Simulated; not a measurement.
input.yaml

```yaml
crystal:
  lattice:
    - [2.8032463188, 0.0, 0.0]
    - [-1.4016231594, 2.4276825252, 0.0]
    - [0.0, 0.0, 9.4311529908]
  atoms:
    - { symbol: Pt, position: [1.0, 1.0, 0.0] }
    - { symbol: Pt, position: [1.0, 1.0, 0.5] }
    - { symbol: Pt, position: [0.3333333333, 0.6666666667, 0.25] }
    - { symbol: Pt, position: [0.6666666667, 0.3333333333, 0.75] }
hamiltonian:
  xc: blyp
  pseudopotentials:
    kind: paw
    paw:
      Pt: "pseudopotentials/Pt.paw"
basis:
  ecutwfc: 420
  fft_grid_basis: typed
kpoints:
  mp_grid: { grid: [14, 14, 4], shift: [0, 0, 0] }
magnetization:
  spin_polarized: false
scf:
  occupations: { method: fermi_dirac, width: 0.1 }
  lower_state_search: "off"
output:
  stress: true
```

Output

```
Engine: dft, aarch64-unknown-linux-gnu
Pseudopotentials: kind: paw
Pseudopotential: Pt, paw, valence charge 18, recommended cutoff 420 eV (normal) 
Functional definition: BLYP
  parameter beta = 0.0042
  parameter a = 0.04918
  parameter b = 0.132
  parameter c = 0.2533
  parameter d = 0.349
  exchange = b88_x(beta = beta)
  correlation = lyp_c(a = a, b = b, c = c, d = d)
Crystal: 4 atoms, lattice volume = 64.183 Å³
Basis set: ecut = 420 eV, 1267 PW (Γ), exchange–correlation on 40×40×128 points (8 copies of the dense FFT grid, shifted against one another)
Bands: 44, of which v1, the nominal top of the filled ones, is band 36 counted from 1 (35 counted from 0)
Symmetry: 24 space group operations
Space group: P63/mmc (ITA 194), of the structure as read, at distance tolerance 4.0e-5 Å
k-points: 72 of 784
Non-local potential: Pt, projectors of the file, l = 0: 3, l = 1: 2, l = 2: 2, l = 3: 1
PAW form: soft (Blöchl's): semilocal exchange-correlation on the pseudo side does not see the compensation charge
PAW frozen core: Pt, regenerated for the run's functional, and the local potential with it (the file was generated under x = pbe(κ = 0.804, μ = 0.2195149727645171), c = pbe(β = 0.06672455060314922))
PAW one-centre angular grid: Pt, 590 points (default); XC on 64 Gauss nodes
Initial density: superposition of atomic densities (neutral atoms: chi_scale 0, normalization atom), corrected by the library's trained network
Initial wavefunctions: pseudopotential atomic-orbital guess
Functional: x = b88, c = lyp
SCF iter   1: F=—  HF=-50196.197779 eV  |F-HF|=—  |Δ(HF+E_count)|=         —  Δρ=1.12e-2  dr2=8.08e-2  ethr=1.77e-3  ⟨swp⟩=6.0  Hψ=11120  notcnv=0  defer=22
SCF iter   2: F=—  HF=-50196.187473 eV  |F-HF|=—  |Δ(HF+E_count)|=   1.03e-2  Δρ=6.25e-3  dr2=2.40e-2  ethr=1.12e-4  ⟨swp⟩=1.1  Hψ=3781  notcnv=0  defer=22
SCF iter   3: F=—  HF=-50196.183525 eV  |F-HF|=—  |Δ(HF+E_count)|=   3.95e-3  Δρ=1.15e-3  dr2=5.63e-4  ethr=3.33e-5  ⟨swp⟩=2.0  Hψ=4322  notcnv=0  defer=22
SCF iter   4: F=—  HF=-50196.183680 eV  |F-HF|=—  |Δ(HF+E_count)|=   1.55e-4  Δρ=1.76e-4  dr2=1.53e-5  ethr=7.82e-7  ⟨swp⟩=2.7  Hψ=4746  notcnv=0  defer=22
SCF iter   5: F=—  HF=-50196.183684 eV  |F-HF|=—  |Δ(HF+E_count)|=   3.76e-6  Δρ=4.85e-5  dr2=1.57e-6  ethr=2.12e-8  ⟨swp⟩=2.0  Hψ=4103  notcnv=0  defer=22
SCF iter   6: F=-50196.183684 eV  HF=-50196.183684 eV  |F-HF|=3.16e-8  |Δ(HF+E_count)|=   8.92e-7  Δρ=1.17e-5  dr2=5.89e-8  ethr=1.39e-10  ⟨swp⟩=3.0  Hψ=12055  notcnv=0
SCF 1 converged in 6 iterations: F = -50196.183684 eV  dr2 = 5.89e-8
SCF converged after 6 iterations
Free energy (F): -50196.183684 eV
Harris-Foulkes:  -50196.183684 eV  (|F-HF|=3.16e-8)
Internal energy: -50195.947650 eV  (E = F + TS)
E sigma→0 (E₀):  -50196.065667 eV
Entropy (-TS):   -0.236035 eV (-59.009 meV/atom)
Fermi energy:    22.029907 eV
--- Per-component energies (eV) ---
  E_band       = -587.887696
  E_kinetic    = 2551.741315
  E_local      = -6186.074309  (includes V_loc(G=0)·N_el)
  E_nonlocal   = 794.299798
  E_hartree    = 2294.325451
  E_xc         = -1031.528013
  E_vxc        = -1189.205754  (∫ρ·V_xc dr)
  E_paw        = -37935.621288  (= ΣΔE_a)
  E_vpaw       = -1147.305779  (= ΣTr[D̂ρ^β])
  E_aug_tail   = 0.000773  (compensation charges beyond the density's cutoff)
  E_ewald      = -10683.649227
  E_core_change = 0.557851  (= ΣΔE_core)
  E_smearing   = -0.236035  (= −TS)
  E_closure    = 0.000000  (closes the sum)
  Σ components = -50196.183684   (vs F -50196.183684, Δ=0.00e0)
--- Stress (GPa, compression-positive) ---
        9.057992       0.000000       0.000000
       -0.000000       9.057992       0.000000
        0.000000       0.000000       8.374960
  P = ⅓ Tr σ = 8.8303 GPa (88.303 kbar)
```

The BLYP equation of state behind this (4 atoms in its input) took 3.4 s on 2 threads of Arm Neoverse V2. The host was shared with other jobs. The program was a development build.
